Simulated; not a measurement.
# Two states of Mn$_{3}$Sb$_{4}$PtRh$_{4}$

```
Sb Rh Pt Mn
1.0
    -3.21326    3.43894    6.38754
     2.83510   -3.13256    6.04527
     3.02616    3.28773   -0.01795
Sb Rh Pt Mn
4 4 1 3
Direct
  0.98109 0.01067 0.04251
  0.00876 0.46375 0.44861
  0.50877 0.01121 0.45627
  0.51489 0.52936 0.00930
  0.11480 0.14472 0.45057
  0.13444 0.65165 0.07494
  0.61013 0.16953 0.00970
  0.62693 0.61403 0.51812
  0.24663 0.25735 0.01574
  0.23835 0.75779 0.51559
  0.73154 0.27673 0.53903
  0.74106 0.75612 0.02997
```

Level: PBE; 420 eV; 3×3×4 (shifted by 0.5, 0.5, 0 steps) mesh; fermi-dirac occupations (width 0.0895 eV); the program, fixed geometry.

State A: Mn10 down, Mn11 down, Mn12 up (collinear spin). State B: Mn10 up, Mn11 up, Mn12 up (collinear spin).

**Question.** Compare the two self-consistent states.

**Answer.** State B is lower by 4.1 meV an atom at zero smearing. So small a gap isn't resolved on this mesh where a state is a metal.

| state | free energy (meV/atom) | largest moment in a small sphere (μB) | net moment (μB/cell) | gap on mesh (eV) | pressure (GPa) | largest force (eV/Å) |
| --- | --- | --- | --- | --- | --- | --- |
| A | 4.3 | 3.97 | 3.72 | metal | 1.6 | 6.88 |
| B | 0.0 | 3.91 | 12.17 | metal | 1.5 | 6.96 |

Origin: a cell with a point defect, so it need not be a known compound. Caveats: the k mesh is coarse if the cell is a metal; atoms or cell far from equilibrium.

Run times: of two timed runs behind this (inputs of 12 atoms), the shorter took 51 s of wall time and the longer 56 s, on 2 threads (processor not recorded). The program was a development build.
